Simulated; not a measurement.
The calculation used an electronic-structure code, DFT PBE, scalar-relativistic, plane waves, PAW, and for the lanthanide a 4f-in-core norm-conserving potential. Settings: cutoff 770 eV, Γ-centred meshes spaced at most about 0.3 Å⁻¹, and about 0.25 Å⁻¹ or finer for metals (2π included), Gaussian smearing. No spin polarisation in the final relaxations.

All energies are static (0 K, no zero-point motion). All come from trial cells, and lower structures may exist.

Question: Order these relaxed structures of ErBi by energy, lowest first, with the energy over the lowest of them.
A.

```
Er Bi
1.0
     0.00000    3.13806    3.13806
     3.13806    0.00000    3.13806
     3.13806    3.13806    0.00000
Er Bi
1 1
Direct
  0.50000 0.50000 0.50000
  0.00000 0.00000 0.00000
```

B.

```
Er Bi
1.0
     3.86069    0.00000    0.00000
     0.00000    3.86069    0.00000
     0.00000    0.00000    3.86069
Er Bi
1 1
Cartesian
  1.9303 1.9303 1.9303
  0.0000 0.0000 0.0000
```

C.

```
Er Bi
1.0
     4.43132    0.00000    0.00000
    -2.21566    3.83763    0.00000
     0.00000    0.00000    7.46971
Er Bi
2 2
Direct
  0.00000 0.00000 0.00000
  0.00000 0.00000 0.50000
  0.33333 0.66667 0.25000
  0.66667 0.33333 0.75000
```

D.

```
Er Bi
1.0
     0.00000    3.89417    3.89417
     3.89417    0.00000    3.89417
     3.89417    3.89417    0.00000
Er Bi
2 2
Direct
  0.00000 0.00000 0.00000
  0.25000 0.25000 0.25000
  0.75000 0.75000 0.75000
  0.50000 0.50000 0.50000
```

Answer: A (0 meV/atom), C (32 meV/atom), B (278 meV/atom), D (689 meV/atom). Forms: A rock salt type, Fm-3m; C nickel arsenide type, P6_3/mmc; B caesium chloride type, Pm-3m; D NaTl (B32) type, Fd-3m. Counting all near atoms (those within 1.25 times the shortest distance at each site; a plus sign parts nearer from farther groups): A has Er 6, Bi 6; C has Er 6+2, Bi 6; B has Er 8+6, Bi 8+6; D has Er 8+6, Bi 8+6.

These runs have no spin–orbit coupling, which can matter for Bi. Cells relaxed within their symmetry can be saddle points. The part of the Crystallography Open Database at hand lists ErBi in space group No. 225; sharing a group (Fm-3m) doesn't make a cell the listed structure. Some types were kept out of the candidates beforehand, so the set may lack a known form.

The lanthanide is trivalent by construction, without f bands, f moments or other valences.

Timing: 4 of the runs behind this (PBE cell relaxation; inputs of 2 to 4 atoms) needed 71 s to 2.8 min of wall time each, on one thread of Arm Neoverse V1. Launch command: `dft run input.yaml --threads 1 --pin off --max-ram 2560MiB --backend cpu --events-out ev --progress --plain --runs-dir out`. The hosts were shared, and the program was a development build.
